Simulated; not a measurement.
## ZrSiS: reading a single point

```
CELL_PARAMETERS angstrom
3.51202 0.00000 0.00000
0.00000 3.51202 0.00000
0.00000 0.00000 7.83807
ATOMIC_POSITIONS crystal
Zr 0.00000 0.50000 0.26300
Zr 0.50000 0.00000 0.73700
S 0.00000 0.50000 0.62000
S 0.50000 0.00000 0.38000
Si 0.00000 0.00000 0.00000
Si 0.50000 0.50000 0.00000
```

The numbers come from plane-wave PAW DFT: PBE, no spin polarisation, 420 eV, 10×10×5 Γ-centred k points, cold occupations (width 0.1422 eV). Nothing was relaxed.

Task: What is the formation energy?

Result: -1.18 eV an atom against the elements' usual phases (free molecules for gases, crystals otherwise, with no correction for O₂ or N₂), so it is bound against them; other compounds may still compete. Relaxing would lower it.

Task: Is there a gap?

Result: It is a metal, with about 0.49 states/eV a cell as the mean within 0.25 eV of the Fermi level, mostly Zr d (61 %) and Si p (18 %).

Task: Where is the largest force?

Result: The largest is on Zr2 (and as large on other atoms): 1.59 eV/Å, components (0.00, 0.00, -1.59). It makes 70° with the line to a nearest neighbour, S3 at 2.65 Å.

Task: Give the Bader charges.

Result: Bader charges in e: Zr +1.66, Si -0.56, S -1.10. In the mean Zr gives up most and S takes most.

Task: Is the cell too large or too small?

Result: The pressure is 9.9 GPa (compression positive), so with the atoms held at these fractions the cell would first expand; the forces are large, so a full relaxation may end otherwise. The principal stresses 6.9, 6.9, 15.8 GPa differ, so its shape would change too.

Origin: a known structure type with other elements, at an estimated volume, so it need not be a known compound. Caveats: atoms or cell far from equilibrium.

Timing: the run behind this (6 atoms in its input) took 47 s on one thread (processor not recorded). The program was a development build.
